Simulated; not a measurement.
A relaxation computed with an electronic-structure code, from input to last step.

```yaml
crystal:
  lattice:
    - [5.1268259392, 0.0, 0.0]
    - [-2.5634129696, 4.4399615041, 0.0]
    - [0.0, 0.0, 4.1176082346]
  atoms:
    - { symbol: Al, position: [0.3333333333, 0.6666666667, 0.0] }
    - { symbol: Al, position: [0.6666666667, 0.3333333333, 0.0] }
    - { symbol: Al, position: [0.5, 0.0, 0.5] }
    - { symbol: Al, position: [0.5, 0.5, 0.5] }
    - { symbol: Al, position: [0.0, 0.5, 0.5] }
    - { symbol: W, position: [0.0, 0.0, 0.0] }
basis:
  ecutwfc: 420
kpoints:
  mp_grid: { grid: [6, 6, 4] }
hamiltonian:
  xc: pbe
scf:
  occupations: { method: gaussian, width: 0.1 }
  lower_state_search: "off"
output:
  forces: true
  stress: true
  eigenvalues: true
relax:
  adjacent_minimum: "off"
  f_tol: 0.04
  max_steps: 70
  cell: { stress_tol: 0.4 }
```

```bash
dft run input.yaml --threads 1 --pin off --max-ram 2560MiB --backend cpu --events-out ev --progress --plain --runs-dir out
```

The calculation used an electronic-structure code, DFT PBE, scalar-relativistic, plane waves, PAW.

Of 5 frames 5 are shown, positions in Å and forces in eV/Å; the SCF threshold varies from step to step. Steps run on the plane waves of an earlier cell, with a Pulay correction in the pressure. The basis is chosen afresh for the last frame, the zero of the energies, and at times for earlier ones too; energy and pressure step there, also at an unchanged geometry.

```xyz
6
Lattice="5.1268 0.0000 0.0000 -2.5634 4.4400 0.0000 0.0000 0.0000 4.1176" Properties=species:S:1:pos:R:3:forces:R:3 pbc="T T T" step=1 free_energy_over_end_meV_per_atom=48.56 pressure_GPa=4.27
Al    0.0000    2.9600    0.0000    0.0000    0.0000    0.0000
Al    2.5634    1.4800    0.0000    0.0000    0.0000    0.0000
Al    2.5634    0.0000    2.0588    0.0000    0.0000    0.0000
Al    1.2817    2.2200    2.0588    0.0000    0.0000    0.0000
Al   -1.2817    2.2200    2.0588    0.0000    0.0000    0.0000
W     0.0000    0.0000    0.0000    0.0000    0.0000    0.0000
6
Lattice="5.0428 0.0000 0.0000 -2.5214 4.3672 0.0000 0.0000 0.0000 4.3211" Properties=species:S:1:pos:R:3:forces:R:3 pbc="T T T" step=2 free_energy_over_end_meV_per_atom=3.72 pressure_GPa=2.32
Al    0.0000    2.9115    0.0000    0.0000    0.0000    0.0000
Al    2.5214    1.4557    0.0000    0.0000    0.0000    0.0000
Al    2.5214    0.0000    2.1605    0.0000    0.0000    0.0000
Al    1.2607    2.1836    2.1605    0.0000    0.0000    0.0000
Al   -1.2607    2.1836    2.1605    0.0000    0.0000    0.0000
W     0.0000    0.0000    0.0000    0.0000    0.0000    0.0000
6
Lattice="5.0582 0.0000 0.0000 -2.5291 4.3805 0.0000 0.0000 0.0000 4.3724" Properties=species:S:1:pos:R:3:forces:R:3 pbc="T T T" step=3 free_energy_over_end_meV_per_atom=0.61 pressure_GPa=0.33
Al    0.0000    2.9204    0.0000    0.0000    0.0000    0.0000
Al    2.5291    1.4602    0.0000    0.0000    0.0000    0.0000
Al    2.5291    0.0000    2.1862    0.0000    0.0000    0.0000
Al    1.2646    2.1903    2.1862    0.0000    0.0000    0.0000
Al   -1.2646    2.1903    2.1862    0.0000    0.0000    0.0000
W     0.0000    0.0000    0.0000    0.0000    0.0000    0.0000
6
Lattice="5.0566 0.0000 0.0000 -2.5283 4.3792 0.0000 0.0000 0.0000 4.3891" Properties=species:S:1:pos:R:3:forces:R:3 pbc="T T T" step=4 free_energy_over_end_meV_per_atom=0.44 pressure_GPa=0.02
Al    0.0000    2.9195    0.0000    0.0000    0.0000    0.0000
Al    2.5283    1.4597    0.0000    0.0000    0.0000    0.0000
Al    2.5283    0.0000    2.1945    0.0000    0.0000    0.0000
Al    1.2642    2.1896    2.1945    0.0000    0.0000    0.0000
Al   -1.2642    2.1896    2.1945    0.0000    0.0000    0.0000
W     0.0000    0.0000    0.0000    0.0000    0.0000    0.0000
6
Lattice="5.0566 0.0000 0.0000 -2.5283 4.3792 0.0000 0.0000 0.0000 4.3891" Properties=species:S:1:pos:R:3:forces:R:3 pbc="T T T" step=5 free_energy_over_end_meV_per_atom=0.00 pressure_GPa=0.05
Al    0.0000    2.9195    0.0000    0.0000    0.0000    0.0000
Al    2.5283    1.4597    0.0000    0.0000    0.0000    0.0000
Al    2.5283    0.0000    2.1945    0.0000    0.0000    0.0000
Al    1.2642    2.1896    2.1945    0.0000    0.0000    0.0000
Al   -1.2642    2.1896    2.1945    0.0000    0.0000    0.0000
W     0.0000    0.0000    0.0000    0.0000    0.0000    0.0000
```

The start puts this composition into another compound's structure type, which needn't suit it. At the end the space group is P6/mmm (tolerance 0.05 Å).

It took 28 s on 1 thread of Intel(R) Xeon(R) Platinum 8259CL CPU @ 2.50GHz (Skylake/Cascade Lake) (shared host), peak memory 0.42 GiB.

The k mesh is coarse. Spin–orbit coupling is left out, which can shift energies with elements as heavy as these.